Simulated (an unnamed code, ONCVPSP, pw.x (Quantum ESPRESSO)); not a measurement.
## From atom to crystal: ONCV potential for phosphorus (P)

```json
{
 "Element": "phosphorus",
 "Generator": "ONCVPSP 4.0.1.1 (patched build)",
 "Type": "optimised norm-conserving Vanderbilt (ONCV)",
 "Functional": "LDA (Perdew-Wang 92)",
 "Relativity": "scalar-relativistic",
 "Frozen core": "[Ne]",
 "Valence charge": "5",
 "Reference configuration": "3s2 3p1 (charge +2)",
 "Partial waves": "3s: rc 1.60 bohr, ncon 4, nbas 7, qcut 4.6 1/bohr, 2 projectors, debl 1.6 Ha; 3p: rc 1.55 bohr, ncon 5, nbas 9, qcut 5.3 1/bohr, 2 projectors, debl 3.7 Ha; d scattering state at 0.42 Ha: rc 1.75 bohr, ncon 3, nbas 6, qcut 6.6 1/bohr, 2 projectors, debl 0.4 Ha",
 "Local potential": "polynomial inside 1.40 bohr (lpopt 5, dvloc0 1 Ha)",
 "Core correction": "none"
}
```

In the d channel the program set the typed energies aside and used 0.050, 0.450 Ha.

Atomic tests: cutoffs needed: 11 Ha and 36 Ha (the cutoffs (Ha) at which the residual kinetic energy of the hardest occupied pseudo-wave falls to 1 and 0.1 mHa per electron); ghost test: no bound ghost flagged; no localised positive-energy state flagged; largest excitation error: +36 meV (all-electron minus pseudo) for 3s2 3p0, out of 4 test configurations.

Crystal test: bcc P in pw.x 7.5, no spin, 15³ k-points, Fermi–Dirac smearing 0.01 Ry, cutoffs 85/340 Ry. The reference is all-electron LAPW (unnamed code) with the same functional, mesh and smearing; V0 and B0 come from Birch–Murnaghan fits to the pressures at five volumes. Errors are pseudo minus all-electron; Δ is the rms difference of the E(V) curves that follow from these fits, minima aligned, over ±6 % about the mean V0. Mesh and smearing are coarse, so the numbers serve the comparison and aren't converged zero-temperature values; the lattice is a test structure that the element need not adopt.

```
V (Å³/atom)  P all-electron (GPa)  P pseudo (GPa)
     12.952                  5.54            4.52
     13.293                  2.33            1.41
     13.634                 -0.50           -1.36
     13.975                 -3.02           -3.81
     14.316                 -5.26           -6.00
```

All-electron: a0 = 3.005 Å (V0 = 13.57 Å³/atom), B0 = 108.8 GPa.

Pseudopotential: mean pressure error (GPa): -0.87; a0 (Å): 2.997; a0 error (%): -0.27; B0 error (%): +0.3; Δ (meV/atom): 2.6.

Q: At the middle volume, how do free energy and pressure move when the wave cutoff is lowered (ecutrho kept at four times it)?

A:

| cutoff (Ry) | shift of F (meV/atom) | shift of P (GPa) |
| --- | --- | --- |
| 38 | +13.2 | -0.18 |
| 51 | +7.3 | +0.11 |
| 68 | +4.7 | -0.05 |

The run at the middle volume (120 k-points, 7 iterations) took about 8 s on one core of a shared host (Intel(R) Xeon(R) 6975P-C, 192 threads, 378 GiB, load 46).
